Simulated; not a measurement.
# Be2C: the cost of one run

Program: an electronic-structure code. Level of theory: DFT PBE, scalar-relativistic, plane waves, PAW. These are calculated values, not measurements.

4 further runs of the same task are left out: 4 set aside as unsound or not needed.

## 1. The structure to begin with

Symmetry: Fm-3m, No. 225, cubic system. Conventional cell: a = 4.325 Å, b = 4.325 Å, c = 4.325 Å, α = 90.00°, β = 90.00°, γ = 90.00°. Be (site symmetry -43m) has 4 C at 1.87 Å as nearest neighbours. C (site symmetry m-3m) is surrounded by 8 Be at 1.87 Å.

As a file:

```
CELL_PARAMETERS angstrom
0.00000 2.16226 2.16226
2.16226 0.00000 2.16226
2.16226 2.16226 0.00000
ATOMIC_POSITIONS crystal
Be 0.75000 0.75000 0.75000
Be 0.25000 0.25000 0.25000
C 0.00000 0.00000 0.00000
```

This is candidate A: structure listed in a database for this formula (Fm-3m, No. 225).

(A quick probe on a coarse mesh, which set the mesh and smearing, is not shown.)

## 3. The relaxation (candidate A)

File input.yaml:

```yaml
crystal:
  lattice:
    - [0.0, 2.1622559729, 2.1622559729]
    - [2.1622559729, 0.0, 2.1622559729]
    - [2.1622559729, 2.1622559729, 0.0]
  atoms:
    - { symbol: Be, position: [0.75, 0.75, 0.75] }
    - { symbol: Be, position: [0.25, 0.25, 0.25] }
    - { symbol: C, position: [0.0, 0.0, 0.0] }
basis:
  ecutwfc: 420
kpoints:
  mp_grid: { grid: [12, 12, 12] }
hamiltonian:
  xc: pbe
scf:
  occupations: { method: gaussian, width: 0.02 }
output:
  forces: true
  stress: true
  eigenvalues: true
relax:
  adjacent_minimum: "off"
  f_tol: 0.01
  max_steps: 80
  cell: { stress_tol: 0.05 }
```

Started as:

```console
$ dft run input.yaml --threads 1 --pin off --max-ram 2560MiB --backend cpu --events-out ev --progress --plain --runs-dir out
```

Q: Estimate wall time and peak memory on 1 thread of Intel Xeon Platinum 8259CL at 2.50GHz (Skylake/Cascade Lake), shared host.

About 6.2 s, with a peak of 0.34 GiB.
